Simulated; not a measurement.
# LaTe₂ (UAs2-type structure)

**The experiment.** The Crystallography Open Database holds a cell as deposited of tetragonal LaTe2 (space group P4/nmm), temperature not stated (1985): a, c = 4.556, 9.176 Å, 31.75 Å³/atom.

Computed with an electronic-structure code (plane waves, PAW, 420 eV cutoff): PBE, scalar-relativistic, no spin polarisation, Γ-centred 6×6×4 mesh, 0.05 eV Gaussian smearing; PAW files: the program's generated set soft_2.

```cif
data_structure
_symmetry_space_group_name_H-M 'P 1'
_symmetry_Int_Tables_number 1
_cell_length_a 4.5759
_cell_length_b 4.5759
_cell_length_c 9.2545
_cell_angle_alpha 90.000
_cell_angle_beta 90.000
_cell_angle_gamma 90.000
_cell_volume 193.78
loop_
_atom_site_label
_atom_site_type_symbol
_atom_site_fract_x
_atom_site_fract_y
_atom_site_fract_z
_atom_site_occupancy
La1 La 0.50000 0.00000 0.27351 1
La2 La 0.00000 0.50000 0.72649 1
Te1 Te 0.50000 0.00000 0.63412 1
Te2 Te 0.00000 0.50000 0.36588 1
Te3 Te 0.00000 0.00000 0.00000 1
Te4 Te 0.50000 0.50000 0.00000 1
```

The start was a prototype's sites filled with these elements; the Crystallography Open Database holds the compound in this structure.

The geometry was relaxed with PBE and stays fixed; the gap of the first row includes a band path, the others are on their meshes. A negative pressure means that the level wants a smaller cell.

| level | k-mesh | gap (eV) | P (GPa) | f electrons (Löwdin) | rough cost (core-min) |
| --- | --- | --- | --- | --- | --- |
| PBE | 6×6×4 | metal | 0.0 | 0.25 | – |
| LDA | 6×6×4 | metal | -4.0 | 0.26 | 0.19 |
| r²SCAN | 6×6×4, 500 eV | metal | 0.2 | 0.23 | 0.4 |

What do the gap and the pressure become under PBE with spin–orbit coupling (6×6×4)?

Gap zero (metallic), pressure 0.0 GPa; cost of the order of 120 core-seconds.

What do the gap and the pressure become under PBEsol (6×6×4)?

Gap zero (metallic), pressure -2.7 GPa; cost about 12 core-seconds.

**Reading the ladder.**

To first order a pressure P at this geometry moves the equilibrium volume by ΔV/V ≈ P/B0, with B0 = 52 GPa from PBE's equation of state: r²SCAN 0.16/52.2 = +0.3 %, about 32.4 Å³/atom; PBEsol −2.73/52.2 = −5.2 %, about 30.6 Å³/atom; LDA −3.99/52.2 = −7.7 %, about 29.8 Å³/atom (from 32.30). These are estimates, not relaxations, and those over 6 % overshoot where the cell shrinks, since it stiffens.

The database's cell has 31.75 Å³/atom; among these estimates PBE comes closest, with r²SCAN about as close.

The pressures rise from LDA over PBEsol to PBE. The gradient terms favour an uneven density and so weaken the binding; PBEsol's are smaller than PBE's, and LDA has none.

**Against experiment.** PBE gives 4.576, 9.254 Å and 32.30 Å³/atom, +1.7 % in volume (+0.6 % in length) from the database's cell. PBE usually overestimates volumes by a few per cent.

Pressures are a third of the stress tensor's trace; costs are rough, on shared cores (Intel(R) Xeon(R) 6975P-C (Granite Rapids)).
